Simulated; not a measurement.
An ordered 4-atom cell of Zn2SeS on the rocksalt lattice (P4/mmm), relaxed with r2SCAN. It is tetragonal, P4/mmm (No. 123); conventional cell a = 3.675 Å, c = 5.192 Å, 17.53 Å³ an atom. Around S lie 6 Zn at 2.60 Å; around Zn lie 2 S at 2.60 Å and 4 Se at 2.60 Å; around Se lie 6 Zn at 2.60 Å; around Zn lie 2 Se at 2.60 Å and 4 S at 2.60 Å.

The questions ask for values computed with an electronic-structure code on this geometry. No magnetic order. The prototype was imposed, so other structures may be more stable.

Given (8×8×6 mesh): PBE gives no gap: the lowest nominally empty band dips 0.90 eV below the top of the last filled one (its bottom at M, the top at R), so the cell is a metal or semimetal at this level.

Problem. Estimate the gap with PBE+SOC on 8×8×6.

Solution. With PBE+SOC the bands overlap by 0.96 eV (counted from 1, band 46 peaks at R and band 47 bottoms out at M): no gap.

Problem. How does the gap change from PBE to r2SCAN (8×8×6)?

Solution. r2SCAN gives no gap: the lowest nominally empty band dips 0.48 eV below the top of the last filled one (its bottom at M, the top at R), so the cell is a metal or semimetal at this level.

Problem. What do these levels agree on?

Solution. No level opens a gap, but no hybrid is among them, and semilocal functionals can close a real gap.

Only the levels marked +SOC include spin-orbit coupling.

Time and hardware: 5 timed runs behind this (inputs of 4 atoms) took 5.1 to 29 s of wall time each (median 13 s), on 2 threads of Arm Neoverse V2. For example: PBE band structure, 5.1 s; r2SCAN single point, 9.7 s; PBE relaxation, 13 s; r2SCAN relaxation, 19 s. Each time covers all that its run computed. The hosts were shared with other jobs. The program was a development build.
